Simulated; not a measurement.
**Relaxation: SrCNO**

input.yaml:

```yaml
crystal:
  lattice:
    - [1.30190757, -3.58781634, -0.05489681]
    - [0.0278216, 1.97145469, -3.33625509]
    - [4.83313716, 3.62510963, 0.02827225]
  atoms:
    - { symbol: Sr, position: [0.467174, 0.509956, 0.484231] }
    - { symbol: O, position: [0.952387, 0.095363, 0.768989] }
    - { symbol: C, position: [0.018237, 0.01158, 0.974805] }
    - { symbol: "N", position: [0.019123, 0.86865, 0.224783] }
kpoints:
  mp_grid: { grid: [5, 5, 3], shift: [0.5, 0.5, 0.5] }
magnetization:
  spin_polarized: false
scf:
  occupations: { method: fermi_dirac }
  lower_state_search: "off"
hamiltonian:
  pseudopotentials: { kind: paw }
  xc: r2scan
basis:
  ecutwfc: 500
  fft_grid_basis: typed
relax:
  max_steps: 60
  cell: { p_target: 5.0 }
  f_tol: 0.03
output:
  forces: true
  stress: true
  eigenvalues: true
  bader: true
  populations: true
  elf: true
  write_potential: true
  volumetric_format: npy
  dos:
    e_range: [-12, 8]
    de: 0.05
    projected: { site_lists: { C: [C], "N": ["N"], O: [O], Sr: [Sr] } }
  write_density: true
checkpoint:
  read: saved_state
```

The command:

```bash
dft run input.yaml --threads 2 --pin off --max-ram 2560MiB --backend cpu --events-out ev --progress --plain --runs-dir out
```

Origin of the cell: a known structure type with other elements, at an estimated volume, so it need not be a known compound.

The smearing width isn't typed, so it takes its default of 0.1 eV.

The saved state is a converged single point of the same cell.

Steps («new basis» is an SCF on plane waves selected anew at the same cell):

```
step  ΔH (meV/atom)  max force component (eV/Å)  P (GPa)  volume (Å³)  SCF iterations   step was
   1            0.0                      11.968    -5.21        74.19               5   accepted
   2         -371.8                       6.800    -1.09        68.47               9   accepted
   3         -518.0                       4.454     9.67        64.09               9   accepted
   4         -648.2                       3.305     8.37        61.84               8   accepted
   5         -734.9                       1.251     7.07        60.02               8   accepted
   6         -746.1                       0.447     6.22        60.39               7   accepted
   7         -748.9                       0.741     6.46        60.59               6   accepted
   8         -753.4                       0.368     5.31        61.51               7   accepted
   9         -755.8                       0.286     4.11        61.40               7   accepted
  10         -758.8                       0.136     4.65        60.83               6   accepted
  11         -760.1                       0.670     3.53        59.85               7   accepted
  12         -762.8                       0.539     4.05        59.45               6   accepted
  13         -765.7                       0.252     6.11        58.96               7   accepted
  14         -766.5                       0.272     5.99        58.95               4   accepted
  15         -743.9                       1.820     1.97        57.93               8   rejected
  16         -767.7                       0.133     4.50        59.44              11   accepted
  17         -769.0                       0.135     4.87        58.75               6   accepted
  18         -769.7                       0.052     5.16        58.54               6   accepted
  19         -769.8                       0.027     4.92        58.58               6   accepted
  20         -769.9                       0.018     5.03        58.55               6   accepted
  21         -769.9                       0.005     5.01        58.54               5   accepted
  22         -769.5                       0.005     5.07        58.54               7  new basis
  23         -769.5                       0.038     4.99        58.54               4   accepted
  24         -769.5                       0.010     5.01        58.54               5   accepted
  25         -769.5                       0.010     5.01        58.54               6  new basis
```

Step 1, with forces in eV/Å:

```xyz
4
Lattice="1.302 -3.588 -0.055 0.028 1.971 -3.336 4.833 3.625 0.028" Properties=species:S:1:pos:R:3:forces:R:3 pbc="T T T" step=1
Sr    2.963    1.085   -1.713   -0.848   -0.363    0.030
O     4.959   -0.441   -0.349   -4.766   -0.674   -0.586
C     4.735    3.491   -0.012   11.968    3.990    3.022
N     1.135    2.459   -2.893   -6.355   -2.953   -2.466
```

Step 2, with forces in eV/Å:

```xyz
4
Lattice="1.294 -3.554 -0.053 0.008 1.946 -3.267 4.576 3.508 0.013" Properties=species:S:1:pos:R:3:forces:R:3 pbc="T T T" step=2
Sr    2.703    0.978   -1.658    0.170   -0.050    0.396
O     4.733   -0.467   -0.323   -2.682    0.194    0.435
C     4.580    3.403   -0.036    6.800    1.245    0.346
N     1.104    2.404   -2.881   -4.289   -1.390   -1.178
```

Step 3, with forces in eV/Å:

```xyz
4
Lattice="1.299 -3.549 -0.062 -0.009 1.928 -3.219 4.319 3.404 -0.007" Properties=species:S:1:pos:R:3:forces:R:3 pbc="T T T" step=3
Sr    2.579    0.905   -1.592    0.653    0.008    0.126
O     4.487   -0.530   -0.280   -1.414    0.157    0.835
C     4.393    3.335   -0.136   -3.251   -2.857   -4.454
N     1.016    2.333   -2.883    4.013    2.691    3.493
```

Step 4, with forces in eV/Å:

```xyz
4
Lattice="1.308 -3.593 -0.076 -0.043 1.928 -3.242 4.042 3.337 0.001" Properties=species:S:1:pos:R:3:forces:R:3 pbc="T T T" step=4
Sr    2.522    0.845   -1.573    0.104   -0.086   -0.024
O     4.187   -0.635   -0.334   -0.971    0.245    1.207
C     4.092    3.285   -0.180    0.037   -1.104   -3.305
N     0.954    2.318   -2.837    0.831    0.945    2.122
```

Step 5, with forces in eV/Å:

```xyz
4
Lattice="1.318 -3.638 -0.084 -0.083 1.932 -3.294 3.770 3.269 0.012" Properties=species:S:1:pos:R:3:forces:R:3 pbc="T T T" step=5
Sr    2.438    0.769   -1.555   -0.149    0.133   -0.266
O     3.918   -0.734   -0.349   -0.192   -0.091    0.649
C     3.822    3.266   -0.278    1.251    0.230   -0.326
N     0.867    2.285   -2.804   -0.909   -0.272   -0.057
```

Step 6, with forces in eV/Å:

```xyz
4
Lattice="1.322 -3.660 -0.072 -0.086 1.954 -3.339 3.719 3.268 -0.008" Properties=species:S:1:pos:R:3:forces:R:3 pbc="T T T" step=6
Sr    2.407    0.769   -1.577    0.049    0.170   -0.253
O     3.874   -0.752   -0.326    0.054   -0.048    0.104
C     3.786    3.265   -0.329    0.343    0.056    0.352
N     0.854    2.303   -2.853   -0.447   -0.178   -0.204
```

Step 7, with forces in eV/Å:

```xyz
4
Lattice="1.341 -3.654 -0.057 -0.120 1.952 -3.355 3.716 3.235 0.024" Properties=species:S:1:pos:R:3:forces:R:3 pbc="T T T" step=7
Sr    2.397    0.766   -1.571    0.037    0.121   -0.204
O     3.887   -0.733   -0.308   -0.498   -0.181    0.083
C     3.791    3.202   -0.285    0.741    0.117    0.235
N     0.813    2.275   -2.845   -0.280   -0.057   -0.114
```

Step 8, with forces in eV/Å:

```xyz
4
Lattice="1.359 -3.655 -0.031 -0.152 1.966 -3.410 3.715 3.211 0.042" Properties=species:S:1:pos:R:3:forces:R:3 pbc="T T T" step=8
Sr    2.381    0.785   -1.601    0.163    0.061   -0.022
O     3.901   -0.713   -0.283   -0.368   -0.146   -0.138
C     3.816    3.119   -0.247   -0.073   -0.052   -0.013
N     0.769    2.279   -2.876    0.278    0.137    0.172
```

Step 9, with forces in eV/Å:

```xyz
4
Lattice="1.366 -3.660 -0.015 -0.196 1.968 -3.446 3.657 3.184 0.086" Properties=species:S:1:pos:R:3:forces:R:3 pbc="T T T" step=9
Sr    2.353    0.783   -1.602    0.162    0.068    0.008
O     3.846   -0.722   -0.280    0.106   -0.086   -0.039
C     3.767    3.074   -0.189   -0.034    0.122    0.286
N     0.704    2.266   -2.859   -0.234   -0.104   -0.255
```

Step 10, with forces in eV/Å:

```xyz
4
Lattice="1.354 -3.653 -0.012 -0.228 1.956 -3.474 3.592 3.168 0.136" Properties=species:S:1:pos:R:3:forces:R:3 pbc="T T T" step=10
Sr    2.337    0.786   -1.603    0.058    0.007    0.038
O     3.775   -0.746   -0.276    0.136    0.003   -0.043
C     3.703    3.068   -0.130   -0.093   -0.008    0.092
N     0.631    2.246   -2.837   -0.102   -0.002   -0.088
```

Step 11, with forces in eV/Å:

```xyz
4
Lattice="1.336 -3.656 0.001 -0.296 1.946 -3.547 3.441 3.140 0.228" Properties=species:S:1:pos:R:3:forces:R:3 pbc="T T T" step=11
Sr    2.272    0.792   -1.610    0.122   -0.012   -0.043
O     3.623   -0.791   -0.275    0.663    0.182    0.165
C     3.566    3.027   -0.016   -0.118    0.158    0.548
N     0.486    2.236   -2.808   -0.668   -0.328   -0.670
```

Step 12, with forces in eV/Å:

```xyz
4
Lattice="1.329 -3.657 0.004 -0.311 1.945 -3.579 3.381 3.128 0.244" Properties=species:S:1:pos:R:3:forces:R:3 pbc="T T T" step=12
Sr    2.257    0.798   -1.628    0.076   -0.034   -0.051
O     3.564   -0.804   -0.279    0.539    0.160    0.116
C     3.507    3.002    0.011   -0.174    0.144    0.349
N     0.440    2.235   -2.818   -0.441   -0.269   -0.414
```

Step 13, with forces in eV/Å:

```xyz
4
Lattice="1.338 -3.669 0.003 -0.313 1.950 -3.605 3.303 3.100 0.224" Properties=species:S:1:pos:R:3:forces:R:3 pbc="T T T" step=13
Sr    2.263    0.781   -1.670   -0.095    0.035   -0.071
O     3.509   -0.817   -0.324   -0.236   -0.058   -0.045
C     3.416    2.987    0.002    0.252   -0.071   -0.131
N     0.400    2.203   -2.810    0.078    0.093    0.248
```

Step 14, with forces in eV/Å:

```xyz
4
Lattice="1.346 -3.667 0.002 -0.321 1.945 -3.619 3.287 3.081 0.230" Properties=species:S:1:pos:R:3:forces:R:3 pbc="T T T" step=14
Sr    2.257    0.773   -1.680   -0.065    0.037   -0.069
O     3.504   -0.826   -0.327   -0.221   -0.049   -0.058
C     3.403    2.967    0.011    0.175   -0.082   -0.146
N     0.384    2.190   -2.814    0.111    0.093    0.272
```

Step 16, with forces in eV/Å:

```xyz
4
Lattice="1.398 -3.641 -0.002 -0.346 1.919 -3.654 3.294 2.988 0.240" Properties=species:S:1:pos:R:3:forces:R:3 pbc="T T T" step=16
Sr    2.262    0.744   -1.719    0.070   -0.038    0.049
O     3.561   -0.841   -0.329    0.012   -0.005   -0.079
C     3.416    2.847    0.033   -0.133    0.038   -0.071
N     0.363    2.123   -2.827    0.051    0.006    0.101
```

Step 17, with forces in eV/Å:

```xyz
4
Lattice="1.436 -3.652 0.004 -0.377 1.919 -3.673 3.210 2.916 0.242" Properties=species:S:1:pos:R:3:forces:R:3 pbc="T T T" step=17
Sr    2.250    0.714   -1.722    0.040   -0.090   -0.036
O     3.512   -0.896   -0.337    0.038    0.081   -0.059
C     3.326    2.787    0.029   -0.060   -0.022    0.135
N     0.318    2.077   -2.826   -0.019    0.030   -0.040
```

Step 18, with forces in eV/Å:

```xyz
4
Lattice="1.431 -3.647 0.005 -0.382 1.915 -3.686 3.190 2.911 0.250" Properties=species:S:1:pos:R:3:forces:R:3 pbc="T T T" step=18
Sr    2.239    0.709   -1.732    0.013   -0.010   -0.006
O     3.495   -0.890   -0.339   -0.021    0.020   -0.052
C     3.306    2.772    0.047   -0.004    0.010    0.020
N     0.303    2.081   -2.830    0.012   -0.019    0.038
```

Step 19, with forces in eV/Å:

```xyz
4
Lattice="1.426 -3.640 0.005 -0.384 1.911 -3.691 3.196 2.912 0.259" Properties=species:S:1:pos:R:3:forces:R:3 pbc="T T T" step=19
Sr    2.242    0.710   -1.739   -0.017    0.001    0.007
O     3.502   -0.876   -0.343   -0.001   -0.010    0.008
C     3.313    2.775    0.060    0.027    0.006   -0.003
N     0.290    2.069   -2.820   -0.010    0.003   -0.013
```

Step 20, with forces in eV/Å:

```xyz
4
Lattice="1.422 -3.637 0.004 -0.381 1.909 -3.692 3.198 2.916 0.258" Properties=species:S:1:pos:R:3:forces:R:3 pbc="T T T" step=20
Sr    2.239    0.711   -1.740    0.005    0.008    0.004
O     3.499   -0.874   -0.343   -0.004   -0.004    0.001
C     3.316    2.780    0.058   -0.001   -0.006   -0.018
N     0.295    2.073   -2.823    0.000    0.002    0.013
```

Step 23, with forces in eV/Å:

```xyz
4
Lattice="1.422 -3.635 0.007 -0.382 1.910 -3.705 3.188 2.910 0.256" Properties=species:S:1:pos:R:3:forces:R:3 pbc="T T T" step=23
Sr    2.237    0.712   -1.748    0.000    0.001   -0.002
O     3.489   -0.876   -0.343    0.026   -0.006   -0.009
C     3.306    2.773    0.056   -0.038    0.015    0.023
N     0.289    2.070   -2.833    0.012   -0.010   -0.012
```

Step 25, with forces in eV/Å:

```xyz
4
Lattice="1.422 -3.631 0.008 -0.383 1.909 -3.710 3.186 2.906 0.255" Properties=species:S:1:pos:R:3:forces:R:3 pbc="T T T" step=25
Sr    2.237    0.711   -1.751   -0.004    0.002    0.000
O     3.488   -0.875   -0.343    0.009    0.000   -0.002
C     3.304    2.771    0.056   -0.010    0.002    0.009
N     0.288    2.066   -2.836    0.005   -0.003   -0.006
```

```yaml
Enthalpy_lowered_by: 769.5 meV/atom
Volume_change: -21.10 %
Final_pressure: 5.01 GPa
Relaxation_steps_listed: 25
```

Caveats: no moments, though an odd count or open d shells may carry them; the given cell is far from equilibrium, with atoms too close or a volume far off; the k mesh is coarse if the cell is a metal.

The run took 310 s of wall time on 2 CPU thread(s) of a shared host, from a saved density.
